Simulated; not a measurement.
Input

```yaml
crystal:
  lattice:
    - [2.4902161002, 0.0, 0.0]
    - [-1.2451080501, 2.1565904037, 0.0]
    - [0.0, 0.0, 4.0143191718]
  atoms:
    - { symbol: Co, position: [0.3333333333, 0.6666666667, 0.25] }
    - { symbol: Co, position: [0.6666666667, 0.3333333333, 0.75] }
hamiltonian:
  xc: r2scan
  pseudopotentials:
    kind: paw
    paw:
      Co: "pseudopotentials/Co.paw"
basis:
  ecutwfc: 500
  fft_grid_basis: typed
kpoints:
  mp_grid: { grid: [24, 24, 13], shift: [0, 0, 0] }
magnetization:
  spin_polarized: false
scf:
  occupations: { method: fermi_dirac, width: 0.1 }
output:
  stress: true
```

Terminal output

```
Engine: dft, x86_64-unknown-linux-gnu
Pseudopotentials: kind: paw
Pseudopotential: Co, paw, valence charge 17, recommended cutoff 500 eV (meta_gga) 
Functional definition: r2SCAN
  parameter k0 = 0.174
  parameter k1 = 0.065
  parameter a1 = 4.9479
  exchange = r2scan_x(k0 = k0, k1 = k1, a1 = a1)
  correlation = r2scan_c
Crystal: 2 atoms, lattice volume = 21.558 Å³
Basis set: ecut = 500 eV, 549 PW (Γ), exchange–correlation on 80×80×120 points (64 copies of the dense FFT grid, shifted against one another)
Bands: 21, of which v1, the nominal top of the filled ones, is band 17 counted from 1 (16 counted from 0)
Symmetry: 24 space group operations
Space group: P63/mmc (ITA 194), of the structure as read, at distance tolerance 2.8e-5 Å
k-points: 427 of 7488
Non-local potential: Co, projectors of the file, l = 0: 3, l = 1: 2, l = 2: 3, l = 3: 1
PAW form: soft (Blöchl's): semilocal exchange-correlation on the pseudo side does not see the compensation charge
PAW frozen core: Co, regenerated for the run's functional (the file was generated under x = pbe(κ = 0.804, μ = 0.2195149727645171), c = pbe(β = 0.06672455060314922))
PAW one-centre angular grid: Co, 590 points (default); XC on 160 Gauss nodes
Initial density: superposition of atomic densities (neutral atoms: chi_scale 0, normalization atom), corrected by the library's trained network
Initial wavefunctions: pseudopotential atomic-orbital guess
Functional: x = r2scan, c = r2scan; τ floored in thin density (d = 2e-4 eV/Å³)
SCF iter   1: F=—  HF=-10261.943794 eV  |F-HF|=—  |Δ(HF+E_count)|=         —  Δρ=8.71e-3  dr2=5.25e-3  dr2_τ=4.72e-2  ethr=1.77e-3  ⟨swp⟩=4.5  Hψ=33237  notcnv=0
SCF iter   2: F=—  HF=-10262.030568 eV  |F-HF|=—  |Δ(HF+E_count)|=   8.68e-2  Δρ=1.09e-2  dr2=1.27e-2  dr2_τ=3.43e-4  ethr=1.54e-5  ⟨swp⟩=2.0  Hψ=21350  notcnv=0
SCF iter   3: F=—  HF=-10262.030437 eV  |F-HF|=—  |Δ(HF+E_count)|=   1.32e-4  Δρ=5.13e-3  dr2=3.00e-3  dr2_τ=1.03e-4  ethr=1.54e-5  ⟨swp⟩=2.0  Hψ=17933  notcnv=0
SCF iter   4: F=—  HF=-10262.030179 eV  |F-HF|=—  |Δ(HF+E_count)|=   2.58e-4  Δρ=4.33e-3  dr2=2.05e-3  dr2_τ=1.46e-5  ethr=8.83e-6  ⟨swp⟩=2.5  Hψ=12463  notcnv=0
SCF iter   5: F=—  HF=-10262.029898 eV  |F-HF|=—  |Δ(HF+E_count)|=   2.81e-4  Δρ=3.58e-4  dr2=1.09e-5  dr2_τ=1.46e-6  ethr=6.04e-6  ⟨swp⟩=2.0  Hψ=12403  notcnv=0
SCF iter   6: F=—  HF=-10262.029927 eV  |F-HF|=—  |Δ(HF+E_count)|=   2.92e-5  Δρ=1.89e-4  dr2=3.22e-6  dr2_τ=3.98e-7  ethr=3.20e-8  ⟨swp⟩=2.0  Hψ=16474  notcnv=0
SCF iter   7: F=—  HF=-10262.029927 eV  |F-HF|=—  |Δ(HF+E_count)|=   2.04e-7  Δρ=4.00e-5  dr2=1.69e-7  dr2_τ=3.33e-9  ethr=9.46e-9  ⟨swp⟩=2.0  Hψ=12818  notcnv=0
SCF iter   8: F=—  HF=-10262.029927 eV  |F-HF|=—  |Δ(HF+E_count)|=   4.75e-9  Δρ=4.28e-5  dr2=2.37e-7  dr2_τ=2.11e-9  ethr=2.94e-10  ⟨swp⟩=4.0  Hψ=32820  notcnv=0
SCF iter   9: F=-10262.029927 eV  HF=-10262.029927 eV  |F-HF|=1.78e-8  |Δ(HF+E_count)|=   3.66e-8  Δρ=1.37e-5  dr2=2.49e-8  dr2_τ=2.75e-10  ethr=2.94e-10  ⟨swp⟩=3.1  Hψ=36518  notcnv=0
SCF 1 converged in 9 iterations: F = -10262.029927 eV  dr2 = 2.49e-8
SCF converged after 9 iterations
Free energy (F): -10262.029927 eV
Harris-Foulkes:  -10262.029927 eV  (|F-HF|=1.78e-8)
Internal energy: -10261.846717 eV  (E = F + TS)
E sigma→0 (E₀):  -10261.938322 eV
Entropy (-TS):   -0.183210 eV (-91.605 meV/atom)
Fermi energy:    18.554676 eV
--- Per-component energies (eV) ---
  E_band       = -531.003377
  E_kinetic    = 909.701217
  E_local      = -5651.982883  (includes V_loc(G=0)·N_el)
  E_nonlocal   = 911.029779
  E_hartree    = 2371.975821
  E_xc         = -315.159711
  E_vxc        = -459.669652  (∫ρ·V_xc dr)
  E_paw        = -3046.005755  (= ΣΔE_a)
  E_vpaw       = -1013.439256  (= ΣTr[D̂ρ^β])
  E_aug_tail   = 0.000074  (compensation charges beyond the density's cutoff)
  E_vtau       = 29.390117  (kinetic-family band-sum trace: ∫τ·v_τ [+ j·A + Jᵃ·Aᵃ] dr)
  E_ewald      = -5440.814846
  E_core_change = -0.590412  (= ΣΔE_core)
  E_smearing   = -0.183210  (= −TS)
  E_closure    = 0.000000  (closes the sum)
  Σ components = -10262.029927   (vs F -10262.029927, Δ=0.00e0)
--- Stress (GPa, compression-positive) ---
      -17.982583      -0.000000       0.000000
       -0.000000     -17.982583       0.000000
        0.000000       0.000000     -18.342666
  P = ⅓ Tr σ = -18.1026 GPa (-181.026 kbar)
```

The r2SCAN equation of state behind this (2 atoms in its input) took 34 s of wall time on one thread (processor not recorded). The program was a development build.
